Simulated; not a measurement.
**Bi started on an O site next to an O vacancy in monoclinic HfO2, 95 atoms, charge −1 (first site at 0.464, 0.419, 0.580 in fractions of the cell)**

All numbers come from an electronic-structure code (PAW, plane waves, no spin–orbit coupling) at the single k point (¼, ¼, ¼) without its symmetry partners. The atoms were relaxed with PBEsol in a fixed cell; other functionals are single points on those atoms unless said otherwise. The valence top and gap of the host come from its small cell on a dense mesh, with the band extrema sought between the mesh points, lined up by the mean potential, PBEsol gap 3.97 eV, HSE06 gap 5.67 eV. The charge correction uses an assumed dielectric constant of 18.

Cell: a = 10.192 Å, b = 10.353 Å, c = 10.541 Å, α = 90.00°, β = 99.61°, γ = 90.00°.

Nearest atoms after relaxation, from the placed atom (for vacancies from the middle of the vacant sites): Hf at 2.61 Å, Hf at 2.64 Å, O at 2.75 Å, O at 2.76 Å, O at 2.80 Å, Hf at 2.81 Å, Hf at 2.83 Å, O at 2.94 Å.

Chemical potentials μ are those of reference phases of the elements at zero temperature by the same functional (the usual solids, diamond for C, grey Sn, and the molecules H2, N2, O2, F2, Cl2, Br2 and S8).

```csv
functional,E(defect) − E(host) − Σ nμ + q·E_VBM (eV),monopole (eV),alignment (eV),formation energy at E_F = VBM (eV),moment (μB),"wall time, shared host"
PBEsol,21.53,0.11,-0.17,21.47,0 (no spin),14 s on NVIDIA GB200 (relaxation)
HSE06,23.66,0.11,-0.17,23.60,0 (no spin),53 s on NVIDIA GB200
```

HSE06 one-electron levels near the gap (the ten most localised at most), from the host's valence top, not corrected for the charge's images:

```csv
level (eV),spin,filling,atoms sharing it,element of the atom with most weight
-0.27,both,2.00,32.3,spread
-0.22,both,2.00,19.7,O
-0.12,both,2.00,18.0,O
-0.06,both,2.00,18.7,O
1.85,both,2.00,9.0,Bi
2.30,both,2.00,6.3,Bi
3.26,both,2.00,6.0,Bi
3.72,both,2.00,11.2,Hf
5.84,both,0.00,29.8,spread
5.85,both,0.00,31.3,spread
```

All elements are taken at their own reference at once; growth conditions shift these energies, within the limits that competing phases set.

One k point and a cell of this size can leave errors of several tenths of an eV in such numbers.
